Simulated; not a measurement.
**Contact hyperfine fields in FeBiO3 under strain**

Cell: a diffraction structure from the COD, relaxed with PBE at fixed cell and then changed (z stretched by 2 %, ions relaxed).

```yaml
crystal:
  lattice:
    - [5.57690, 0.00000, 0.00000]
    - [-2.78835, 4.82991, 0.00000]
    - [-0.00005, -3.21919, 4.70983]
  atoms:
    - { symbol: Fe, position: [0.69047, 0.82045, 0.79298] }
    - { symbol: Fe, position: [0.19048, 0.82044, 0.29297] }
    - { symbol: Bi, position: [0.91268, 0.26483, 0.45956] }
    - { symbol: Bi, position: [0.41265, 0.26483, 0.95957] }
    - { symbol: O, position: [0.97662, 0.79683, 0.60434] }
    - { symbol: O, position: [0.52549, 0.94157, 0.60429] }
    - { symbol: O, position: [0.47658, 0.94157, 0.10430] }
    - { symbol: O, position: [0.38072, 0.34571, 0.60430] }
    - { symbol: O, position: [0.02550, 0.34571, 0.10430] }
    - { symbol: O, position: [0.88072, 0.79683, 0.10433] }
```

Atom numbers follow the list; atoms alike are taken as one site, whose name carries the number of the first.

All values are calculated (DFT, PBE, plane waves and PAW, scalar-relativistic, collinear spin, 420 eV cutoff, Γ-centred 7×8×7 k-points, Fermi–Dirac smearing 0.02 eV), not measured. Start moments as typed (μB): 5 on each Fe, none on the rest. The program fits them to the shells of the files, so those used differ somewhat.

B_c = (2μ₀/3)μB(ρ↑ − ρ↓), with the spin density averaged over the Thomson radius around the nucleus, 7.77 T per e/Å³, positive along the up direction of the run. The valence column is what the valence and semicore waves of the PAW files give as listed; the rest comes from solving these waves and the inner shells again in each spin's potential.

**Question.** Give the site moments and the Fermi-contact fields.

**Answer.** The cell's net moment is 0.00 μB. One atom of each set is listed; on Fe, Bi and O some atoms of the set carry the same values with the opposite sign.

```json
{"site": "Fe", "atom": "1", "m (μB)": "3.47", "B_c (T)": "-34.0", "valence column (T)": "37.2", "rest (T)": "-71.3"}
{"site": "Bi", "atom": "3", "m (μB)": "0.00", "B_c (T)": "14.3", "valence column (T)": "14.2", "rest (T)": "0.1"}
{"site": "O", "atom": "5", "m (μB)": "0.08", "B_c (T)": "1.0", "valence column (T)": "2.0", "rest (T)": "-1.0"}
```

On Fe the field amounts to -9.8 T per μB of the site's moment: core polarisation sets it against the moment.

The moments were started parallel, and the run ended with some of them reversed. The magnetic order is the one that the run reached from its start moments, not necessarily the measured one. Spin–orbit coupling is left out, which matters on Bi. Semilocal functionals underestimate core polarisation, so for a given moment the contact field on a magnetic ion comes out too small, by up to a factor of two. Orbital and dipolar fields are left out; they are small for half-filled shells and for d³ or d⁸ ions in regular octahedra, but can rival the contact field on other open-shell ions. Fields under about 2 T can be off by more than a tenth.

Cost: the run behind this (10 atoms in its input) took 2.7 min (wall time) on 4 threads of AMD EPYC 9R45 (Zen 5), with a peak memory of 3.3 GiB. The command was `dft run input.yaml --threads 4 --pin off --max-ram 8192MiB --backend cpu --events-out ev --progress --plain --runs-dir out`. The host was shared, and the program was a development build.
